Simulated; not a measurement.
Computed with DFT PBE, scalar-relativistic, plane waves, PAW. All cells share a 420 eV cutoff and Γ-centred k meshes spaced at most about 0.3 Å⁻¹ (about 0.25 or finer for metals, 2π included). No spin polarisation.

These are static total energies at zero pressure.

**Question.** Order these relaxed structures of BaZr2 by energy, lowest first, with the energy over the lowest of them.
A.

Space group I4_1/amd:1 (No. 141). a = 5.882 Å, b = 5.882 Å, c = 10.388 Å, α = 90.00°, β = 90.00°, γ = 90.00°
| atom | site | symmetry | x | y | z |
| --- | --- | --- | --- | --- | --- |
| Ba | 4a | -4m2 | 0.0000 | 0.0000 | 0.0000 |
| Zr | 8e | 2mm. | 0.0000 | 0.0000 | 0.3660 |

B.

Space group P6_3/mmc (No. 194). a = 3.401 Å, b = 3.401 Å, c = 17.632 Å, α = 90.00°, β = 90.00°, γ = 120.00°
```tsv
atom	site	symmetry	x	y	z
Ba	2c	-6m2	0.3333	0.6667	0.2500
Zr	4f	3m.	0.3333	0.6667	0.5667
```

**Answer.** B (0 meV/atom), A (443 meV/atom). Counting all near atoms (those within 1.25 times the shortest distance at each site; a plus sign parts nearer from farther groups): B has Ba 6+6, Zr 3+6+3; A has Ba 4+6, Zr 5. Both come from invented guesses. Even the lowest of the cells shown lies +0.44 eV/atom against the elements.

Cells relaxed within their symmetry can be saddle points. Some structure types and database cells were kept out of the candidates from the start, so a known form may be missing.
